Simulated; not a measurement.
Theory: DFT PBE, scalar-relativistic, plane waves, PAW. Settings: cutoff 420 eV, Γ-centred meshes spaced at most about 0.3 Å⁻¹, and about 0.25 Å⁻¹ or finer for metals (2π included), Gaussian smearing. No spin polarisation.

All energies are static (0 K, no zero-point motion).

Two relaxed structures of ZrWSe₃:

A.

```yaml
crystal:
  lattice:
    - [1.74329, -6.16700, 0.00000]
    - [1.74329, 6.16700, 0.00000]
    - [0.00000, 0.00000, 9.28497]
  atoms:
    - { symbol: Zr, position: [0.22221, 0.77779, 0.25000] }
    - { symbol: Zr, position: [0.77779, 0.22221, 0.75000] }
    - { symbol: W, position: [0.00000, 0.00000, 0.00000] }
    - { symbol: W, position: [0.00000, 0.00000, 0.50000] }
    - { symbol: Se, position: [0.90603, 0.09397, 0.25000] }
    - { symbol: Se, position: [0.09397, 0.90603, 0.75000] }
    - { symbol: Se, position: [0.35112, 0.64888, 0.54331] }
    - { symbol: Se, position: [0.35112, 0.64888, 0.95669] }
    - { symbol: Se, position: [0.64888, 0.35112, 0.04331] }
    - { symbol: Se, position: [0.64888, 0.35112, 0.45669] }
```

B.

```yaml
crystal:
  lattice:
    - [3.22786, 1.86361, 6.06448]
    - [-3.22786, 1.86361, 6.06448]
    - [0.00000, -3.72721, 6.06448]
  atoms:
    - { symbol: Zr, position: [0.33046, 0.33046, 0.33046] }
    - { symbol: Zr, position: [0.66954, 0.66954, 0.66954] }
    - { symbol: W, position: [0.17117, 0.17117, 0.17117] }
    - { symbol: W, position: [0.82883, 0.82883, 0.82883] }
    - { symbol: Se, position: [0.75782, 0.41004, 0.09916] }
    - { symbol: Se, position: [0.41004, 0.09916, 0.75782] }
    - { symbol: Se, position: [0.09916, 0.75782, 0.41004] }
    - { symbol: Se, position: [0.24218, 0.58996, 0.90084] }
    - { symbol: Se, position: [0.58996, 0.90084, 0.24218] }
    - { symbol: Se, position: [0.90084, 0.24218, 0.58996] }
```

**Question.** Which form is favoured at zero pressure, and by what margin per atom?

**Answer.** B is lower, by 106 meV/atom. A has space group Cmcm (No. 63), 20.0 Å³/atom and no gap on its mesh; B has space group R-3 (No. 148), 21.9 Å³/atom and no gap. Counting Se atoms around W and Zr (those within 1.25 times the shortest such distance or 1.15 times the sum of covalent radii, 1.27 where that leaves under three; a plus sign parts nearer from farther groups), A has Zr 6+2, W 6 and B has Zr 6, W 6. The lower one is the more open, so pressure narrows the difference. Both come from invented guesses. The lowest form computed isn't among them: it has space group P-3m1 (No. 164), 24.5 Å³/atom and lies 30 meV/atom below the best shown.

These runs have no spin–orbit coupling, which can matter for W. Cells relaxed within their symmetry can be saddle points. Some structure types and database cells were kept out of the candidates from the start, so a known form may be missing.
